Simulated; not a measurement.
**Si3N4: what a guessed cell relaxes into**

Aim: relax a trial structure of Si3N4 and see where it ends.

Program: an electronic-structure code. Level of theory: DFT PBE, scalar-relativistic, plane waves, PAW. These are calculated values, not measurements.

1 further run of the same task is left out (it didn't finish).

**1. Starting point**

Symmetry: P-43m, No. 215, cubic system. The conventional cell has a = 4.141 Å, b = 4.141 Å, c = 4.141 Å, α = 90.00°, β = 90.00°, γ = 90.00°. Around Si (site symmetry -42m) lie 4 N at 1.79 Å. Around N (site symmetry 3m) lie 3 Si at 1.79 Å.

Coordinates:

```cif
data_structure
_symmetry_space_group_name_H-M 'P 1'
_symmetry_Int_Tables_number 1
_cell_length_a 4.1414
_cell_length_b 4.1414
_cell_length_c 4.1414
_cell_angle_alpha 90.000
_cell_angle_beta 90.000
_cell_angle_gamma 90.000
_cell_volume 71.03
loop_
_atom_site_label
_atom_site_type_symbol
_atom_site_fract_x
_atom_site_fract_y
_atom_site_fract_z
_atom_site_occupancy
Si1 Si 0.00000 0.00000 0.50000 1
Si2 Si 0.00000 0.50000 0.00000 1
Si3 Si 0.50000 0.00000 0.00000 1
N1 N 0.25000 0.25000 0.25000 1
N2 N 0.25000 0.75000 0.75000 1
N3 N 0.75000 0.25000 0.75000 1
N4 N 0.75000 0.75000 0.25000 1
```

Recipe of the guess: ordered vacancies on the cation sites of zinc blende (P-43m, No. 215). Lengths come from tabulated atomic sizes and are only a guess.

**2. Probe: one point on a coarse mesh**

input.yaml reads:

```yaml
crystal:
  lattice:
    - [4.14143558, 0.0, 0.0]
    - [0.0, 4.14143558, 0.0]
    - [0.0, 0.0, 4.14143558]
  atoms:
    - { symbol: Si, position: [0.0, 0.0, 0.5] }
    - { symbol: Si, position: [0.0, 0.5, 0.0] }
    - { symbol: Si, position: [0.5, 0.0, 0.0] }
    - { symbol: "N", position: [0.25, 0.25, 0.25] }
    - { symbol: "N", position: [0.25, 0.75, 0.75] }
    - { symbol: "N", position: [0.75, 0.25, 0.75] }
    - { symbol: "N", position: [0.75, 0.75, 0.25] }
basis:
  ecutwfc: 420
kpoints:
  mp_grid: { grid: [4, 4, 4] }
hamiltonian:
  xc: pbe
scf:
  occupations: { method: gaussian, width: 0.1 }
  lower_state_search: "off"
output:
  forces: true
  stress: true
  eigenvalues: true
```

On the command line:

```sh
$ dft run input.yaml --threads 1 --pin off --max-ram 2048MiB --backend cpu --events-out ev --progress --plain --runs-dir out
```

Standard output:

```text
[... 32 lines left out ...]
SCF 1 converged in 6 iterations: F = -3448.960603 eV  dr2 = 2.48e-8
SCF converged after 6 iterations
Free energy (F): -3448.960603 eV
Harris-Foulkes:  -3448.960603 eV  (|F-HF|=9.25e-10)
Internal energy: -3448.960603 eV  (E = F + TS)
E sigma→0 (E₀):  -3448.960603 eV
Fermi energy:    9.589983 eV
--- Per-component energies (eV) ---
  E_band       = 52.046764
  E_kinetic    = 663.317635
  E_local      = -889.358368  (includes V_loc(G=0)·N_el)
  E_nonlocal   = 253.269527
  E_hartree    = 281.134532
  E_xc         = -411.013939
  E_vxc        = -452.862406  (∫ρ·V_xc dr)
  E_paw        = -2047.956311  (= ΣΔE_a)
  E_vpaw       = -84.589731  (= ΣTr[D̂ρ^β])
  E_aug_tail   = 0.000424  (compensation charges beyond the density's cutoff)
  E_ewald      = -1298.354103
  E_smearing   = -0.000000  (= −TS)
  E_closure    = 0.000000  (closes the sum)
  Σ components = -3448.960603   (vs F -3448.960603, Δ=0.00e0)
--- Forces (eV/Å), atoms counted from 1 ---
  atom   1  Si     0.00000000     0.00000000     0.00000000
  atom   2  Si     0.00000000    -0.00000000     0.00000000
  atom   3  Si     0.00000000    -0.00000000     0.00000000
  atom   4  N     -0.86403105    -0.86403105    -0.86403105
  atom   5  N     -0.86403105     0.86403105     0.86403105
  atom   6  N      0.86403105    -0.86403105     0.86403105
  atom   7  N      0.86403105     0.86403105    -0.86403105
  max |Σ_I F_I| component: 3.33e-16 eV/Å
--- Stress (GPa, compression-positive) ---
       -6.977456      -0.000000       0.000000
        0.000000      -6.977456      -0.000000
        0.000000      -0.000000      -6.977456
  P = ⅓ Tr σ = -6.9775 GPa (-69.775 kbar)
--- Band table (eV; the first three rows and the last of 10) ---
  k-point 0: bands = ["-9.4146", "-5.6560", "-5.6560", "-5.6560", "-0.0924", "-0.0924", "3.8615", "3.9774", "3.9774", "3.9774", "5.3701", "5.3701", "5.3701", "8.1478", "8.1478", "8.1478", "10.8168", "10.8168", "10.8168", "12.2463", "14.8252", "14.8252"]
  k-point 1: bands = ["-9.0688", "-6.4486", "-5.6117", "-5.6117", "0.1992", "0.8035", "3.3389", "3.6981", "3.6981", "4.1780", "4.5689", "5.2084", "5.2084", "7.1635", "7.9012", "7.9012", "11.5964", "12.2001", "12.2001", "13.4461", "15.5271", "16.0940"]
  k-point 2: bands = ["-8.4047", "-7.4761", "-5.5661", "-5.5661", "0.6258", "2.3325", "2.6055", "2.8680", "3.3706", "3.3706", "5.1388", "5.2337", "5.2337", "5.9296", "7.6201", "7.6201", "13.0809", "13.9757", "13.9757", "14.1266", "16.5414", "17.0989"]
  k-point 9: bands = ["-6.7489", "-6.7489", "-6.7489", "-6.4142", "-0.4980", "-0.4980", "-0.4980", "2.6787", "5.7692", "5.7692", "5.7692", "5.8802", "5.8802", "8.3631", "8.3631", "8.3631", "13.8735", "13.8735", "13.8735", "16.7902", "16.7902", "16.7902"]
```

It took 1.3 s on 1 thread of Intel Xeon Platinum 8488C (Sapphire Rapids), shared host; peak memory 0.34 GiB.

The probe gives pressure -7.0 GPa, largest force 1.50 eV/Å, gap on this mesh 2.45 eV. A cheap, loose relaxation comes first.

**3. Coarse relaxation**

input.yaml, as its differences from that of step 2:

```diff
@@ -26 +26,6 @@
   eigenvalues: true
+relax:
+  adjacent_minimum: "off"
+  f_tol: 0.04
+  max_steps: 70
+  cell: { stress_tol: 0.4 }
```

On the command line:

```sh
$ dft run input.yaml --threads 1 --pin off --max-ram 2048MiB --backend cpu --events-out ev --progress --plain --runs-dir out
```

Standard output:

```text
Warning: RAYON_NUM_THREADS=1 ignored (pool sized by the plan → 1); use --threads N
Engine: dft, x86_64-unknown-linux-gnu
Pseudopotentials: kind: paw
Pseudopotential: Si, paw, valence charge 4, recommended cutoff 420 eV (normal), Si.paw
Pseudopotential: N, paw, valence charge 5, recommended cutoff 420 eV (normal), N.paw
Functional definition: PBE
  parameter kappa = 0.804
  parameter beta = 0.06672455060314922
  exchange = pbe_x(kappa = kappa, mu = beta*pi^2/3)
  correlation = pbe_c(beta = beta)
Crystal: 7 atoms, lattice volume = 71.032 Å³
Basis set: ecut = 420 eV, 1357 PW (Γ), exchange–correlation on 60×60×60 points (8 copies of the dense FFT grid, shifted against one another)
Bands: 23, of which v1, the nominal top of the filled ones, is band 16 counted from 1 (15 counted from 0)
Symmetry: 24 space group operations
Space group: P-43m (ITA 215), of the structure as read, at distance tolerance 4.1e-5 Å
k-points: 10 of 64 (time reversal used)
Non-local potential: Si, projectors of the file, l = 0: 2, l = 1: 2, l = 2: 2
Non-local potential: N, projectors of the file, l = 0: 2, l = 1: 2, l = 2: 1
PAW form: soft (Blöchl's): semilocal exchange-correlation on the pseudo side does not see the compensation charge
PAW one-centre angular grid: Si, 110 points (default); XC on 64 Gauss nodes
PAW one-centre angular grid: N, 110 points (default); XC on 64 Gauss nodes
Initial density: superposition of atomic densities (neutral atoms: chi_scale 0, normalization atom), corrected by the library's trained network
Initial wavefunctions: pseudopotential atomic-orbital guess
Functional: x = pbe(κ = 0.804, μ = 0.2195149727645171), c = pbe(β = 0.06672455060314922)
SCF iter   1: F=—  HF=-3448.958786 eV  |F-HF|=—  |Δ(HF+E_count)|=         —  Δρ=2.58e-3  dr2=1.95e-3  ethr=1.77e-3  ⟨swp⟩=6.1  Hψ=1317  notcnv=0
preconditioner: auto → Resta (q_TF=auto, 2.389 Å⁻¹)  ε∞=4.4  [insulator: Δε(μ)=2.456 eV  Ē_g=13.559 eV  σ=0.100 eV  W_gap=1.00  n_scr=18 (ndim 8)  ℏωp=24.9 eV  f_vac=0.000  D(μ)=0.00/eV (n_scr^D=0)  ε∞_Penn≈4.4]
SCF iter   2: F=—  HF=-3448.960085 eV  |F-HF|=—  |Δ(HF+E_count)|=   1.30e-3  Δρ=1.31e-3  dr2=5.65e-4  ethr=6.10e-6  ⟨swp⟩=2.3  Hψ=436  notcnv=0
SCF iter   3: F=—  HF=-3448.960665 eV  |F-HF|=—  |Δ(HF+E_count)|=   5.80e-4  Δρ=4.48e-4  dr2=8.36e-5  ethr=1.76e-6  ⟨swp⟩=2.8  Hψ=392  notcnv=0
SCF iter   4: F=—  HF=-3448.960600 eV  |F-HF|=—  |Δ(HF+E_count)|=   6.47e-5  Δρ=8.84e-5  dr2=3.33e-6  ethr=2.61e-7  ⟨swp⟩=2.1  Hψ=335  notcnv=0
SCF iter   5: F=—  HF=-3448.960602 eV  |F-HF|=—  |Δ(HF+E_count)|=   1.85e-6  Δρ=3.44e-5  dr2=5.27e-7  ethr=1.04e-8  ⟨swp⟩=2.9  Hψ=398  notcnv=0
SCF iter   6: F=-3448.960603 eV  HF=-3448.960603 eV  |F-HF|=9.25e-10  |Δ(HF+E_count)|=   6.73e-7  Δρ=5.93e-6  dr2=2.48e-8  ethr=3.13e-10  ⟨swp⟩=9.5  Hψ=1163  notcnv=0
SCF 1 converged in 6 iterations: F = -3448.960603 eV  dr2 = 2.48e-8
relax step   1: F+E_penalty+E_count = -3448.96060292 eV  Δ(F+E_penalty+E_count) = +0.000e0 eV  max|allowed force component| = 8.640e-1 eV/Å  Δτ_max = 0.0000 Å  P = -6.977 GPa  Ω = 71.032 Å³  (6 SCF iters, dr2 threshold 1.00e-7 eV, accepted)
Crystal: 7 atoms, lattice volume = 72.309 Å³
Basis set: ecut = 420 eV, 1365 PW (Γ), exchange–correlation on 60×60×60 points (8 copies of the dense FFT grid, shifted against one another)
Initial density: handed on by an earlier stage of this run
Initial wavefunctions: those handed on with the density
iter 1 solved again at ethr=1.82e-4 eV; its pass at ethr=3.10e-3 eV (dr2=5.82e-2 eV) is discarded
SCF iter   1: F=—  HF=-3449.167881 eV  |F-HF|=—  |Δ(HF+E_count)|=         —  Δρ=1.07e-2  dr2=6.13e-2  ethr=1.82e-4  ⟨swp⟩=1.0  Hψ=1380  notcnv=0
preconditioner: auto → Resta (q_TF=auto, 2.382 Å⁻¹)  ε∞=4.3  [insulator: Δε(μ)=2.717 eV  Ē_g=13.663 eV  σ=0.100 eV  W_gap=1.00  n_scr=18 (ndim 8)  ℏωp=24.7 eV  f_vac=0.000  D(μ)=0.00/eV (n_scr^D=0)  ε∞_Penn≈4.3]
SCF iter   2: F=—  HF=-3449.152176 eV  |F-HF|=—  |Δ(HF+E_count)|=   1.57e-2  Δρ=4.91e-3  dr2=1.31e-2  ethr=1.82e-4  ⟨swp⟩=2.8  Hψ=367  notcnv=0
SCF iter   3: F=—  HF=-3449.148636 eV  |F-HF|=—  |Δ(HF+E_count)|=   3.54e-3  Δρ=9.95e-4  dr2=3.78e-4  ethr=4.11e-5  ⟨swp⟩=2.1  Hψ=348  notcnv=0
SCF iter   4: F=—  HF=-3449.148651 eV  |F-HF|=—  |Δ(HF+E_count)|=   1.45e-5  Δρ=2.18e-4  dr2=1.52e-5  ethr=1.18e-6  ⟨swp⟩=2.0  Hψ=365  notcnv=0
SCF iter   5: F=-3449.148656 eV  HF=-3449.148655 eV  |F-HF|=4.20e-7  |Δ(HF+E_count)|=   4.92e-6  Δρ=2.73e-5  dr2=5.05e-7  ethr=2.19e-9  ⟨swp⟩=6.4  Hψ=1260  notcnv=0
SCF 2 converged in 5 iterations: F = -3449.148656 eV  dr2 = 5.05e-7
relax step   2: F+E_penalty+E_count = -3449.14865592 eV  Δ(F+E_penalty+E_count) = -1.881e-1 eV  max|allowed force component| = 2.522e-1 eV/Å  Δτ_max = 0.0634 Å  P = -6.698 GPa  Ω = 72.309 Å³  energy of the carried Pulay correction = -3.896e-3 eV  (5 SCF iters, dr2 threshold 7.00e-7 eV, accepted)
Crystal: 7 atoms, lattice volume = 69.751 Å³
iter 1 solved again at ethr=2.55e-4 eV; its pass at ethr=3.10e-3 eV (dr2=8.16e-2 eV) is discarded
SCF iter   1: F=—  HF=-3449.226626 eV  |F-HF|=—  |Δ(HF+E_count)|=         —  Δρ=1.09e-2  dr2=8.39e-2  ethr=2.55e-4  ⟨swp⟩=1.0  Hψ=1307  notcnv=0
preconditioner: auto → Resta (q_TF=auto, 2.396 Å⁻¹)  ε∞=4.2  [insulator: Δε(μ)=2.848 eV  Ē_g=14.080 eV  σ=0.100 eV  W_gap=1.00  n_scr=18 (ndim 8)  ℏωp=25.2 eV  f_vac=0.000  D(μ)=0.00/eV (n_scr^D=0)  ε∞_Penn≈4.2]
SCF iter   2: F=—  HF=-3449.200852 eV  |F-HF|=—  |Δ(HF+E_count)|=   2.58e-2  Δρ=2.93e-3  dr2=7.14e-3  ethr=2.55e-4  ⟨swp⟩=2.0  Hψ=406  notcnv=0
SCF iter   3: F=—  HF=-3449.198967 eV  |F-HF|=—  |Δ(HF+E_count)|=   1.88e-3  Δρ=1.22e-3  dr2=1.18e-3  ethr=2.23e-5  ⟨swp⟩=2.7  Hψ=377  notcnv=0
SCF iter   4: F=—  HF=-3449.198825 eV  |F-HF|=—  |Δ(HF+E_count)|=   1.43e-4  Δρ=2.30e-4  dr2=3.37e-5  ethr=3.70e-6  ⟨swp⟩=2.6  Hψ=365  notcnv=0
SCF iter   5: F=—  HF=-3449.198955 eV  |F-HF|=—  |Δ(HF+E_count)|=   1.30e-4  Δρ=3.70e-5  dr2=6.10e-7  ethr=2.19e-9  ⟨swp⟩=6.1  Hψ=1371  notcnv=0
SCF iter   6: F=-3449.198956 eV  HF=-3449.198956 eV  |F-HF|=1.13e-8  |Δ(HF+E_count)|=   9.37e-7  Δρ=4.22e-6  dr2=1.42e-8  ethr=1.91e-9  ⟨swp⟩=2.3  Hψ=806  notcnv=0
SCF 3 converged in 6 iterations: F = -3449.198956 eV  dr2 = 1.42e-8
relax step   3: F+E_penalty+E_count = -3449.19895612 eV  Δ(F+E_penalty+E_count) = -5.030e-2 eV  max|allowed force component| = 6.621e-2 eV/Å  Δτ_max = 0.0129 Å  P = +2.771 GPa  Ω = 69.751 Å³  energy of the carried Pulay correction = +3.979e-3 eV  (6 SCF iters, dr2 threshold 7.00e-7 eV, accepted)
Crystal: 7 atoms, lattice volume = 70.542 Å³
iter 1 solved again at ethr=2.20e-5 eV; its pass at ethr=3.10e-3 eV (dr2=7.05e-3 eV) is discarded
SCF iter   1: F=—  HF=-3449.205224 eV  |F-HF|=—  |Δ(HF+E_count)|=         —  Δρ=3.02e-3  dr2=6.63e-3  ethr=2.20e-5  ⟨swp⟩=1.1  Hψ=1097  notcnv=0
preconditioner: auto → Resta (q_TF=auto, 2.392 Å⁻¹)  ε∞=4.2  [insulator: Δε(μ)=2.699 eV  Ē_g=13.897 eV  σ=0.100 eV  W_gap=1.00  n_scr=18 (ndim 8)  ℏωp=25.0 eV  f_vac=0.000  D(μ)=0.00/eV (n_scr^D=0)  ε∞_Penn≈4.2]
SCF iter   2: F=—  HF=-3449.203205 eV  |F-HF|=—  |Δ(HF+E_count)|=   2.02e-3  Δρ=8.36e-4  dr2=5.51e-4  ethr=2.07e-5  ⟨swp⟩=2.1  Hψ=351  notcnv=0
SCF iter   3: F=—  HF=-3449.203189 eV  |F-HF|=—  |Δ(HF+E_count)|=   1.61e-5  Δρ=3.67e-4  dr2=1.02e-4  ethr=1.72e-6  ⟨swp⟩=2.6  Hψ=370  notcnv=0
SCF iter   4: F=—  HF=-3449.203183 eV  |F-HF|=—  |Δ(HF+E_count)|=   6.31e-6  Δρ=6.03e-5  dr2=2.42e-6  ethr=3.17e-7  ⟨swp⟩=2.8  Hψ=403  notcnv=0
SCF iter   5: F=-3449.203185 eV  HF=-3449.203185 eV  |F-HF|=6.96e-8  |Δ(HF+E_count)|=   1.85e-6  Δρ=1.03e-5  dr2=4.90e-8  ethr=2.19e-9  ⟨swp⟩=6.8  Hψ=1077  notcnv=0
SCF 4 converged in 5 iterations: F = -3449.203185 eV  dr2 = 4.90e-8
relax step   4: F+E_penalty+E_count = -3449.20318472 eV  Δ(F+E_penalty+E_count) = -4.229e-3 eV  max|allowed force component| = 2.251e-3 eV/Å  Δτ_max = 0.0010 Å  P = -0.122 GPa  Ω = 70.542 Å³  energy of the carried Pulay correction = +1.512e-3 eV  (5 SCF iters, dr2 threshold 7.00e-7 eV, accepted)
Initial wavefunctions: pseudopotential atomic-orbital guess (no wavefunctions were taken with the density)
iter 1 solved again at ethr=3.05e-7 eV; its pass at ethr=3.10e-3 eV (dr2=9.77e-5 eV) is discarded
SCF iter   1: F=—  HF=-3449.201570 eV  |F-HF|=—  |Δ(HF+E_count)|=         —  Δρ=4.23e-5  dr2=2.29e-7  ethr=3.05e-7  ⟨swp⟩=3.0  Hψ=1955  notcnv=0
preconditioner: auto → Resta (q_TF=auto, 2.392 Å⁻¹)  ε∞=4.2  [insulator: Δε(μ)=2.727 eV  Ē_g=13.912 eV  σ=0.100 eV  W_gap=1.00  n_scr=18 (ndim 8)  ℏωp=25.0 eV  f_vac=0.000  D(μ)=0.00/eV (n_scr^D=0)  ε∞_Penn≈4.2]
SCF iter   2: F=—  HF=-3449.201684 eV  |F-HF|=—  |Δ(HF+E_count)|=   1.14e-4  Δρ=2.16e-5  dr2=6.54e-8  ethr=7.17e-10  ⟨swp⟩=2.0  Hψ=390  notcnv=0
SCF iter   3: F=—  HF=-3449.201684 eV  |F-HF|=—  |Δ(HF+E_count)|=   1.64e-7  Δρ=6.21e-6  dr2=7.98e-9  ethr=2.04e-10  ⟨swp⟩=2.3  Hψ=358  notcnv=0
SCF iter   4: F=-3449.201684 eV  HF=-3449.201684 eV  |F-HF|=4.77e-10  |Δ(HF+E_count)|=   1.53e-8  Δρ=9.55e-7  dr2=7.02e-10  ethr=1.40e-11  ⟨swp⟩=6.1  Hψ=973  notcnv=0
SCF 5 converged in 4 iterations: F = -3449.201684 eV  dr2 = 7.02e-10
relax step   5: F+E_penalty+E_count = -3449.20168396 eV  Δ(F+E_penalty+E_count) = +1.501e-3 eV  max|allowed force component| = 2.348e-3 eV/Å  Δτ_max = 0.0000 Å  P = -0.165 GPa  Ω = 70.542 Å³  stress off target by 1.65e-1 GPa  SCF on the basis re-selected at this cell (its energy is not comparable with the rows above)  (4 SCF iters)
basis re-selected at this cell: Δ(F+E_penalty+E_count) = +1.501e-3 eV, ΔP = -0.043 GPa vs the last step (what re-selecting the basis moved, of the pressure what is left beyond the Pulay correction that the steps carried, after the strain that the cell walked since its last selection, with what the two solves' SCF thresholds leave and, on support functions, any second-order correction that the steps lacked; it is no measure of the basis error at this ecutwfc). This SCF's stress stands 1.65e-1 GPa from its target on what of the cell is left free (relax.cell.stress_tol is 4.00e-1 GPa) and its largest allowed force component is 2.35e-3 eV/Å (relax.f_tol is 4.00e-2 eV/Å): within both
SCF converged after 4 iterations
Free energy (F): -3449.201684 eV
Harris-Foulkes:  -3449.201684 eV  (|F-HF|=4.77e-10)
Internal energy: -3449.201684 eV  (E = F + TS)
E sigma→0 (E₀):  -3449.201684 eV
Fermi energy:    9.752364 eV
--- Per-component energies (eV) ---
  E_band       = 49.782539
  E_kinetic    = 670.711389
  E_local      = -932.170239  (includes V_loc(G=0)·N_el)
  E_nonlocal   = 254.139975
  E_hartree    = 298.884638
  E_xc         = -412.533683
  E_vxc        = -454.835546  (∫ρ·V_xc dr)
  E_paw        = -2049.122729  (= ΣΔE_a)
  E_vpaw       = -85.833304  (= ΣTr[D̂ρ^β])
  E_aug_tail   = 0.000415  (compensation charges beyond the density's cutoff)
  E_ewald      = -1279.111450
  E_smearing   = -0.000000  (= −TS)
  E_closure    = -0.000000  (closes the sum)
  Σ components = -3449.201684   (vs F -3449.201684, Δ=0.00e0)
--- Forces (eV/Å), atoms counted from 1 ---
  atom   1  Si    -0.00000000    -0.00000000    -0.00000000
  atom   2  Si    -0.00000000    -0.00000000    -0.00000000
  atom   3  Si    -0.00000000    -0.00000000     0.00000000
  atom   4  N     -0.00234849    -0.00234849    -0.00234849
  atom   5  N     -0.00234849     0.00234849     0.00234849
  atom   6  N      0.00234849    -0.00234849     0.00234849
  atom   7  N      0.00234849     0.00234849    -0.00234849
  max |Σ_I F_I| component: 1.19e-16 eV/Å
--- Stress (GPa, compression-positive) ---
       -0.164957       0.000000       0.000000
        0.000000      -0.164957       0.000000
        0.000000       0.000000      -0.164957
  P = ⅓ Tr σ = -0.1650 GPa (-1.650 kbar)
--- Band table (eV; the first three rows and the last of 10) ---
  k-point 0: bands = ["-9.5900", "-5.7238", "-5.7238", "-5.7238", "-0.2328", "-0.2328", "3.8911", "3.8911", "3.8911", "3.9128", "5.0511", "5.0511", "5.0511", "8.1860", "8.1860", "8.1860", "11.1159", "11.1159", "11.1159", "12.5550", "15.2008", "15.2008", "18.5985"]
  k-point 1: bands = ["-9.2527", "-6.5200", "-5.6784", "-5.6784", "0.0400", "0.6707", "3.2909", "3.5363", "3.5363", "3.9826", "4.5951", "4.9819", "4.9819", "7.2720", "8.0482", "8.0482", "11.7565", "12.3890", "12.3890", "13.7009", "15.9270", "16.4864", "18.6949"]
  k-point 2: bands = ["-8.6456", "-7.4983", "-5.6318", "-5.6318", "0.4216", "2.2269", "2.6171", "2.6257", "3.1720", "3.1720", "5.0359", "5.0359", "5.2045", "6.1241", "7.8427", "7.8427", "13.2517", "14.1342", "14.1342", "14.1492", "16.9184", "17.7474", "18.6670"]
  k-point 9: bands = ["-6.8299", "-6.8299", "-6.8299", "-6.7004", "-0.5633", "-0.5633", "-0.5633", "2.9606", "5.5542", "5.5542", "5.6501", "5.6501", "5.6501", "8.3888", "8.3888", "8.3888", "14.0887", "14.0887", "14.0887", "16.7924", "16.7924", "16.7924", "18.4077"]
--- Relaxed structure (4 steps of the walk, 4 accepted, 1 SCFs on fresh bases) ---
  F+E_penalty+E_count = -3449.20168396 eV   max|allowed force component| = 2.348e-3 eV/Å   (the final SCF, on the basis selected at the relaxed cell)
  cell:  # Å, volume = 70.5422 Å³
    - [4.131898610850133, -3.8518598887744713e-34, 4.8148248609681e-35]
    - [-6.419766481290787e-35, 4.131898610850133, 7.0617431294198645e-34]
    - [1.7654357823549672e-34, 1.0271626370065257e-33, 4.131898610850133]
  atoms:
    - { symbol: Si, position: [-6.657042432146191e-19, -4.450494659693239e-19, 0.49999999999999994] }
    - { symbol: Si, position: [-6.657042432146192e-19, 0.49999999999999994, -9.27498046725986e-19] }
    - { symbol: Si, position: [0.49999999999999994, -4.450494659693234e-19, -9.274980467259862e-19] }
    - { symbol: N, position: [0.2394986759775468, 0.2394986759775468, 0.2394986759775468] }
    - { symbol: N, position: [0.2394986759775468, 0.7605013240224531, 0.7605013240224531] }
    - { symbol: N, position: [0.7605013240224531, 0.2394986759775468, 0.7605013240224531] }
    - { symbol: N, position: [0.7605013240224531, 0.7605013240224531, 0.2394986759775468] }
```

Wall time 6.7 s (1 thread of Intel Xeon Platinum 8488C (Sapphire Rapids), shared host); peak memory 0.33 GiB.

The steps of the relaxation:

```csv
step,energy from step 1 (eV/cell),largest force component (eV/Å),pressure (GPa),volume (Å³)
1,0.0000,0.8640,-6.98,71.03
2,-0.1881,0.2522,-6.70,72.31
3,-0.2384,0.0662,2.77,69.75
4,-0.2426,0.0023,-0.12,70.54
5,-0.2411,0.0023,-0.16,70.54
```

Step 1 is the start. Step 5 repeats the geometry before it on a plane-wave basis chosen anew for that cell, so its energy need not be comparable with the rows above.

|  | before | after | change |
| --- | --- | --- | --- |
| a (Å) | 4.141 | 4.132 | -0.2 % |
| b (Å) | 4.141 | 4.132 | -0.2 % |
| c (Å) | 4.141 | 4.132 | -0.2 % |
| volume (Å³/atom) | 10.15 | 10.08 | -0.7 % |
| shortest distance (Å) | 1.793 | 1.766 | -1.5 % |
| space group (0.01 Å) | P-43m | P-43m | same |

The run keeps the 24 symmetry operations of the start, so it could not have lowered the symmetry.

(Part 1 of 2 ends here.)
